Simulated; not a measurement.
## Zr2F3: computed properties

Level of theory: DFT PBE, scalar-relativistic, plane waves, PAW.

Cutoff 420 eV; k points 12×12×6 on the computed 5-atom cell (Γ-centred); Gaussian smearing, width 0.10 eV; no spin polarisation.

The structure is relaxed at this level of theory with its symmetry kept, and needn't be the ground state of this composition.

Space group P-4m2 (No. 115), tetragonal, a = 3.156 Å, c = 6.940 Å. Around Zr lie 3 F at 2.30–2.34 Å, 4 F at 2.55 Å and 4 Zr at 3.16 Å; around F on a site of symmetry 2mm lie 1 Zr at 2.34 Å, 4 F at 2.49 Å and 4 Zr at 2.55 Å; F on a site of symmetry -4m2 is surrounded by 4 Zr at 2.30 Å.

| Item | Value |
| --- | --- |
| Volume per atom | 13.83 Å³ |
| Formation energy from the elements' standard states (uncorrected) | -1.991 eV/atom |
| Kohn–Sham band gap | none (metal) |
| Density of states at the Fermi level | 4.3 states/eV per cell |
| Orbital (Löwdin) character within 0.5 eV of the Fermi level | Zr 4d 82 %, F 2p 8 % |
| Bader charge by site (e) | Zr (2 in the cell) 1.29, F (2 in the cell) -0.84, F (1 in the cell) -0.90 |

Spin polarisation was left out, and a magnetic state may lie lower.

Another cell of Zr2F3 relaxed alike, in P-3m1, lies 254 meV/atom lower, so this cell isn't the stable form at this level.

The cell was found from a structure generator's guess, not taken from experiment. Löwdin shares on free-atom orbitals overweight diffuse shells.

Wall times with 5 atoms in the input, where recorded: PBE single point, 3.3 min; PBE cell relaxation (2 runs), 3.4 to 4.3 min each. They ran on one thread of Intel Xeon at 2.5 GHz (Skylake/Cascade Lake). Launch command: `dft run input.yaml --threads 1 --pin off --max-ram 2560MiB --backend cpu --events-out ev --progress --plain --runs-dir out`. This isn't a like-for-like benchmark. The hosts were shared, so the times are rough. The program was a development build.
